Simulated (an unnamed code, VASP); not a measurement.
## CuH3 in VASP and in the unnamed code

```
Cu H
1.0
     0.00000    2.78585    2.78585
     2.78585    0.00000    2.78585
     2.78585    2.78585    0.00000
Cu H
2 6
Direct
  0.25000 0.25000 0.25000
  0.75000 0.75000 0.75000
  0.78253 0.21747 0.21747
  0.21747 0.78253 0.78253
  0.21747 0.78253 0.21747
  0.78253 0.21747 0.78253
  0.21747 0.21747 0.78253
  0.78253 0.78253 0.21747
```

Alike in both runs: task relaxation of cell and atoms; functional PBE; k mesh 6 × 6 × 6; occupations gaussian, width 0.1 eV; no spin polarisation.

|  | VASP | unnamed code |
| --- | --- | --- |
| version | VASP 6.6.1 | unnamed code |
| potentials or method | VASP PAW PBE potentials, release 64 (Cu, H) | scalar-relativistic, plane waves, PAW |
| plane-wave cutoff (eV) | 600 | 420 |
| valence electrons in the cell | 28 | 44 |

The unnamed code gave:

* gap on the k mesh at the Fermi level, each at its own relaxed structure (eV): none
* relaxed volume (Å³/atom): 5.37
* relaxed cell length with the largest relative difference (Å): 3.931

What did VASP give for the same quantities?

gap on the k mesh at the Fermi level, each at its own relaxed structure (eV): none; relaxed volume (Å³/atom): 5.41; relaxed cell length with the largest relative difference (Å): 3.940.

A gap of «none» marks a metal or a gap that the smearing closes. The two sets of potentials don't hold the same shells in valence.

Caveats: the relaxation stopped at its first step, so nothing moved.

Cost of the runs:

- unnamed code: 3.6 s of wall time on 1 thread of an Intel Xeon 6975P-C (Granite Rapids), started by `dft run input.yaml --threads 1 --pin off --max-ram 2048MiB --backend cpu --events-out ev --progress --plain --runs-dir out`.

Each run was timed once on a shared host, so it is rough. The unnamed code's time covers its whole relaxation, of 5 steps. The unnamed code was a development build.
